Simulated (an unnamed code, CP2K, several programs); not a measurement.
Energy against volume for Al2GaN3 as one 6-atom ordering (P3m1) on the zincblende lattice, at fixed shape and fractional coordinates, computed by several methods (PBE and r2SCAN, where shown, with plane waves in the unnamed code); the cell shown is that of r2SCAN. With free coordinates or axes held, a curve is too stiff, and on another method's shape its minimum isn't the method's own volume. The symmetry is P3m1 (No. 156, trigonal); a = 3.120 Å, c = 7.644 Å in the conventional setting, 10.74 Å³ an atom. Al is surrounded by 4 N at 1.88–1.90 Å; Al is surrounded by 4 N at 1.89–1.90 Å; Ga is surrounded by 4 N at 1.93–1.96 Å; N is surrounded by 4 Al at 1.89–1.90 Å; N is surrounded by 3 Al at 1.90 Å and 1 Ga at 1.96 Å; N is surrounded by 1 Al at 1.88 Å and 3 Ga at 1.93 Å. Simulation only: spin-unpolarised, and no claim that this is the phase found in nature. Energies count from each curve's lowest point; fits are third-order Birch-Murnaghan.

```xyz
6
Lattice="3.1203 0.0000 0.0000 -1.5601 2.7022 0.0000 0.0000 0.0000 7.6444" Properties=species:S:1:pos:R:3 pbc="T T T"
Al    0.0000    0.0000   -0.0200
Al    1.5601    0.9007    5.1127
Ga    0.0000    1.8015    2.5516
N     1.5601    0.9007    7.0074
N     0.0000    1.8015    4.5078
N     0.0000    0.0000    1.8626
```

PBE/SZV (CP2K), on the shape of the cell shown:
```csv
V (Å³/atom),E (meV/atom)
9.453,295.42
10.098,129.34
10.743,36.94
11.387,0.00
12.032,4.57
```
V₀ = 11.62 Å³ an atom and B₀ = 168 GPa.

PBE, on the shape of its own relaxed cell:

| V (Å³/atom) | E (meV/atom) |
| --- | --- |
| 10.366 | 25.68 |
| 10.697 | 6.10 |
| 11.028 | 0.00 |
| 11.359 | 5.46 |
| 11.690 | 20.86 |

V₀ = 11.03 Å³ an atom and B₀ = 186 GPa.

r2SCAN, on the shape of its own relaxed cell:
```tsv
V (Å³/atom)	E (meV/atom)
10.098	27.59
10.420	6.55
10.743	0.00
11.065	5.93
11.387	22.59
```
V₀ = 10.74 Å³ an atom and B₀ = 206 GPa.

light PBE (260 eV, its own mesh), on the shape of the cell shown:
```csv
V (Å³/atom),E (meV/atom)
9.883,128.35
10.313,46.96
10.743,10.06
11.172,6.19
11.602,0.00
12.032,28.24
```
The points scatter about a smooth fit, as a low cutoff and a light mesh can make them, so no fit is quoted.

PBE/DZVP (CP2K), on the shape of the cell shown:
```csv
V (Å³/atom),E (meV/atom)
9.453,167.97
10.098,50.84
10.743,0.42
11.387,0.00
12.032,36.71
```
V₀ = 11.07 Å³ an atom and B₀ = 182 GPa.

Wall-clock times with 6 atoms in the input, where recorded: PBE single point in the unnamed code (11 runs), 0.74 to 3.5 s each; r2SCAN single point in the unnamed code (5 runs), 6.9 to 8.3 s each. They ran on 2 threads of Arm Neoverse V2. The times give a sense of scale. The hosts were shared, so the times are rough. The unnamed code was a development build.
